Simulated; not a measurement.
# CeSiO4 (zircon): a single-point run

The task is a single-point run on CeSiO4 (zircon). The structure is shown as the input types it.

Method: DFT PBE, scalar-relativistic, plane waves, PAW.

2 further runs of the same task are left out: 2 that didn't finish.

### Step 1. The system as given

Symmetry: I4_1/amd, No. 141, tetragonal system. Conventional cell: a = 7.058 Å, b = 7.058 Å, c = 6.271 Å, α = 90.00°, β = 90.00°, γ = 90.00°. Around Si (site symmetry -4m2) lie 4 O at 1.65 Å. Around Ce (site symmetry -4m2) lie 8 O at 2.32 to 2.43 Å. O (site symmetry m) is surrounded by 1 Si at 1.65 Å and 2 Ce at 2.32 to 2.43 Å.

Structure file:

```
CELL_PARAMETERS angstrom
-3.52896 3.52896 3.13531
3.52896 -3.52896 3.13531
3.52896 3.52896 -3.13531
ATOMIC_POSITIONS crystal
Si 0.50000 0.50000 0.00000
Si 0.25000 0.75000 0.50000
Ce 0.75000 0.25000 0.50000
Ce 0.00000 0.00000 0.00000
O 0.15217 0.33068 0.82148
O 0.59783 0.91932 0.67852
O 0.24080 0.91932 0.32148
O 0.50920 0.33068 0.17852
O 0.66932 0.84783 0.17852
O 0.08068 0.75920 0.67852
O 0.08068 0.40217 0.32148
O 0.66932 0.49080 0.82148
```

### Step 2. The calculation

input.yaml reads:

```yaml
crystal:
  lattice:
    - [-3.5289574254, 3.5289574254, 3.1353148211]
    - [3.5289574254, -3.5289574254, 3.1353148211]
    - [3.5289574254, 3.5289574254, -3.1353148211]
  atoms:
    - { symbol: Si, position: [0.5, 0.5, 0.0] }
    - { symbol: Si, position: [0.25, 0.75, 0.5] }
    - { symbol: Ce, position: [0.75, 0.25, 0.5] }
    - { symbol: Ce, position: [0.0, 0.0, 0.0] }
    - { symbol: O, position: [0.1521653378, 0.3306819595, 0.8214833783] }
    - { symbol: O, position: [0.5978346622, 0.9193180405, 0.6785166217] }
    - { symbol: O, position: [0.2408014188, 0.9193180405, 0.3214833783] }
    - { symbol: O, position: [0.5091985812, 0.3306819595, 0.1785166217] }
    - { symbol: O, position: [0.6693180405, 0.8478346622, 0.1785166217] }
    - { symbol: O, position: [0.0806819595, 0.7591985812, 0.6785166217] }
    - { symbol: O, position: [0.0806819595, 0.4021653378, 0.3214833783] }
    - { symbol: O, position: [0.6693180405, 0.4908014188, 0.8214833783] }
basis:
  ecutwfc: "50 eV"
  ecutrho_ratio: 4
kpoints:
  mp_grid: { grid: [6, 6, 6] }
hamiltonian:
  xc: pbe
scf:
  occupations: { method: gaussian, width: 0.05 }
  max_iter: 80
output:
  forces: true
  stress: true
```

Run with:

```bash
$ dft run input.yaml --threads 4 --pin off --max-ram 8192MiB --backend cpu --events-out ev --progress --plain --runs-dir out
```

**Question.** How will this run end, and is anything wrong with its input?

The program finished normally, with warnings (cutoff below recommended). It gives a pressure of 45 GPa and a largest force of 23.9 eV/Å, which is large; a structure far from rest gives such values too, whatever the setting.

The suspect setting: basis.ecutwfc is 50 eV. With so few plane waves the basis is incomplete by a wide margin. The potentials' recommended cutoff is 420 eV.

The test: set basis.ecutwfc to 420.

Run times: of two timed runs behind this (inputs of 12 atoms), the shorter took 0.69 s of wall time and the longer 34 s, on 4 threads of Arm Neoverse V1. Of these: PBE single point, 34 s. The hosts were shared, and the program was a development build.
